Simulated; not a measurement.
Computed with DFT PBE, scalar-relativistic, plane waves, PAW. All cells share a 420 eV cutoff and Γ-centred k meshes spaced at most about 0.3 Å⁻¹ (2π included). No spin polarisation.

Each guess is relaxed in cell and atoms at zero pressure, on a coarse mesh first where it starts far from rest and then on a converged one. The steps can't lower the symmetry of the start, but it can rise. Energies are static (0 K, no zero-point motion).

Two unrelaxed guesses for Al3BP4:

Guess 1.

Space group P-43m (No. 215). a = 5.126 Å, b = 5.126 Å, c = 5.126 Å, α = 90.00°, β = 90.00°, γ = 90.00°
```json
{"atom": "Al", "site": "3c", "symmetry": "-42.m", "x": "0.5000", "y": "0.0000", "z": "0.5000"}
{"atom": "B", "site": "1a", "symmetry": "-43m", "x": "0.0000", "y": "0.0000", "z": "0.0000"}
{"atom": "P", "site": "4e", "symmetry": ".3m", "x": "0.2500", "y": "0.7500", "z": "0.7500"}
```

Guess 2.

Space group Pmm2 (No. 25). a = 3.625 Å, b = 7.250 Å, c = 5.126 Å, α = 90.00°, β = 90.00°, γ = 90.00°
```csv
atom,site,symmetry,x,y,z
Al,2g,m..,0.0000,0.7500,0.0000
Al,1c,mm2,0.5000,0.0000,0.5000
B,1d,mm2,0.5000,0.5000,0.5000
P,2h,m..,0.5000,0.7500,0.7500
P,1b,mm2,0.0000,0.5000,0.2500
P,1a,mm2,0.0000,0.0000,0.2500
```

**Question.** Do they relax into the same structure? If not, which is lower?

**Answer.** No. Guess 2 ends lower, by 14 meV/atom. Guess 1: P-43m at 16.8 Å³/atom → P-43m at 18.4 Å³/atom; Guess 2: Pmm2 at 16.8 Å³/atom → Pmm2 at 18.4 Å³/atom. Counting P atoms around Al and B (those within 1.25 times the shortest such distance or 1.15 times the sum of covalent radii, 1.27 where that leaves under three), the end of guess 1 and the end of guess 2 both have Al 4, B 4. End of guess 1. Conventional cell: a = 5.277 Å. Al is surrounded by 4 P at 2.37 Å; around B lie 4 P at 2.06 Å; P has 1 B at 2.06 Å and 3 Al at 2.37 Å. End of guess 2. Conventional cell: a = 3.688 Å, b = 7.472 Å, c = 5.332 Å. Al on a site of symmetry m is surrounded by 4 P at 2.34–2.37 Å; B has 2 P at 2.01 Å and 2 P at 2.14 Å; P on a site of symmetry m is surrounded by 1 B at 2.01 Å and 3 Al at 2.36–2.42 Å; 3 more sites not described.

Ends held by symmetry can be saddle points. Neither end is the lowest form computed: that has Al and B ordered on wurtzite sites, space group Pmn2_1 (No. 31) and lies 41 meV/atom below the better end. Some structure types and database cells were kept out of the candidates from the start, so a known form may be missing.
